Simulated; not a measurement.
SrTe, NiAs type at its r2SCAN geometry, run at 2 levels of theory. Values at 0 K without nuclear motion; spin polarisation is off, and the phase may be a hypothetical one.

The LDA input:
```yaml
crystal:
  lattice:
    - [4.6614069712, 0.0, 0.0]
    - [-2.3307034856, 4.0368968544, 0.0]
    - [0.0, 0.0, 8.1067909752]
  atoms:
    - { symbol: Sr, position: [0.0, 0.0, 0.0] }
    - { symbol: Sr, position: [0.0, 0.0, 0.5] }
    - { symbol: Te, position: [0.3333333333, 0.6666666667, 0.25] }
    - { symbol: Te, position: [0.6666666667, 0.3333333333, 0.75] }
kpoints:
  mp_grid: { grid: [6, 6, 4] }
  band_path:
    path:
      - [0.0, 0.0, 0.0]
      - [0.5, 0.0, 0.0]
      - [0.3333333333, 0.3333333333, 0.0]
      - [0.0, 0.0, 0.5]
      - [0.5, 0.0, 0.5]
      - [0.3333333333, 0.3333333333, 0.5]
      - [0.0, 0.5, 0.0]
    npoints: 1
hamiltonian:
  xc: lda
scf:
  occupations: { method: fixed }
  n_extra_bands: 5
output:
  forces: true
  stress: true
  eigenvalues: true
```

Main results, then, where recorded, the levels near the gap in eV from the Fermi energy (columns number the bands from 0), one row a point of the path (Γ, M, K, A, L, H, M):
```
Crystal: 4 atoms, lattice volume = 152.551 Å³
Symmetry: 24 space group operations
Space group: P63/mmc (ITA 194)
```
```
Basis set: ecut = 420 eV, 2997 PW (Γ)
Bands: 31, of which v1, the nominal top of the filled ones, is band 26 counted from 1 (25 counted from 0)
k-points: 21 of 144
Free energy (F): -20549.815387 eV
Fermi energy:    6.205421 eV
--- Stress (GPa, compression-positive) ---
       -2.497762       0.000000       0.000000
        0.000000      -2.497762       0.000000
        0.000000       0.000000      -2.713284
  P = ⅓ Tr σ = -2.5696 GPa (-25.696 kbar)
```
```tsv
band_23	band_24	band_25	band_26	band_27	band_28
-0.310	0.000	0.000	1.964	2.402	3.322
-1.336	-1.115	-0.685	1.750	3.043	4.220
-1.376	-1.376	-1.093	3.609	3.752	3.752
-0.569	-0.569	-0.569	3.027	3.027	3.830
-1.202	-0.906	-0.906	2.536	2.536	3.670
-1.807	-1.268	-1.268	3.190	3.190	4.307
-1.336	-1.115	-0.685	1.750	3.043	4.220
```

The LDA gap is indirect, 1.75 eV (Γ to M), below the direct gap of 1.96 eV at Γ.

Q: In the first input these blocks are replaced (the band path and keys that only write files left aside):
```yaml
kpoints:
  mp_grid: { grid: [6, 6, 2] }
hamiltonian:
  xc: pbe0
```
What comes out?

A:
```
Basis set: ecut = 420 eV, 2997 PW (Γ)
Bands: 31, of which v1, the nominal top of the filled ones, is band 26 counted from 1 (25 counted from 0)
k-points: 14 of 72
hybrid outer 1: dexx = +1.605e-2 eV, tail = 1.04e-4 eV
hybrid outer 2: dexx = +1.217e-6 eV, tail = 2.49e-8 eV, Δε = 1.42e-3 eV
Free energy (F): -21067.725275 eV
Fermi energy:    5.655875 eV
--- Stress (GPa, compression-positive) ---
       -0.145243       0.000000       0.000000
        0.000000      -0.145243       0.000000
        0.000000       0.000000      -0.136273
  P = ⅓ Tr σ = -0.1423 GPa (-1.423 kbar)
```
```tsv
band_23	band_24	band_25	band_26	band_27	band_28
-0.343	0.000	0.000	3.589	4.111	5.021
-1.510	-1.207	-0.781	3.289	4.702	5.762
-1.522	-1.522	-1.268	5.407	5.435	5.435
-0.597	-0.597	-0.597	4.654	4.654	5.589
-1.324	-0.998	-0.998	4.124	4.124	5.269
-1.996	-1.386	-1.386	4.809	4.809	6.128
-1.510	-1.207	-0.781	3.289	4.702	5.762
```
PBE0 gives an indirect gap of 3.29 eV, from Γ to M; the least direct gap is 3.59 eV at Γ. The mean stress, -0.1 GPa, is small, and the program warns that its thresholds are loose for a hybrid's stress.

Small level splittings and stresses of the hybrids carry the error of their coarser meshes.

Totals of different functionals can't be compared.

Spin-orbit coupling is left out, which matters wherever the heavy atoms make up the band edges.

The meshes of the hybrids are coarse, so their gaps aren't converged to the digits shown.

Wall time of the runs with 4 atoms in the input: LDA single point, 9.3 s; PBE band structure, 22 s; PBE relaxation, 29 s; r2SCAN relaxation, 43 s; PBE0 single point, 8.3 min. They ran on 2 threads of Intel Xeon at 2.5 GHz (Skylake/Cascade Lake). Launch command: `dft run input.yaml --threads 2 --pin off --max-ram 2211MiB --backend cpu --events-out ev --progress --plain --runs-dir out`. The times give a sense of scale, and aren't a controlled comparison. The hosts were shared, so the times are rough. The program was a development build.
